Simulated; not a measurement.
# Kick test of a cell of Na2Te

The cell was relaxed from a distorted copy of a database structure.

Theory: DFT PBE, scalar-relativistic, plane waves, PAW. Settings: cutoff 420 eV, Γ-centred mesh 6×6×6 on the computed 3-atom cell, Gaussian smearing of 0.02 eV; no spin polarisation.

The cell below (3 atoms, space group Fm-3m (No. 225)) is relaxed within its symmetry.

```
CELL_PARAMETERS angstrom
0.00000 3.66436 3.66436
3.66436 0.00000 3.66436
3.66436 3.66436 0.00000
ATOMIC_POSITIONS crystal
Na 0.25000 0.25000 0.25000
Na 0.75000 0.75000 0.75000
Te 0.00000 0.00000 0.00000
```

For the test a repeat of it with 6 atoms (edges 5.18, 5.18, 8.98 Å) was strained at random (σ = 1.5 % a component), the atoms were moved at random (σ = 0.05 Å), and all was relaxed again on a coarse 4×4×4 mesh (in the run’s order of axes) with 0.10 eV smearing, with no symmetry imposed.

Spin–orbit coupling, which can matter for Te, is left out.

Question: Does it come back?

Answer: It returns, within 1 meV/atom of the unmoved cell on that mesh and with the same symmetry when read at 0.1 Å (Immm at 0.01 Å, so small strains and shifts remain). So it is stable against the distortions that fit this cell and that this random move excites. Modes that don't fit the cell aren't tested.

Wall-clock times, where recorded: PBE single point (6 atoms), 9.5 s; PBE cell relaxation (2 runs, 3 to 6 atoms), 11 s to 3 min each. They ran on one thread of Arm Neoverse N1. The times give a sense of scale, and aren't a controlled comparison. The hosts were shared, so the times are rough. The program was a development build.
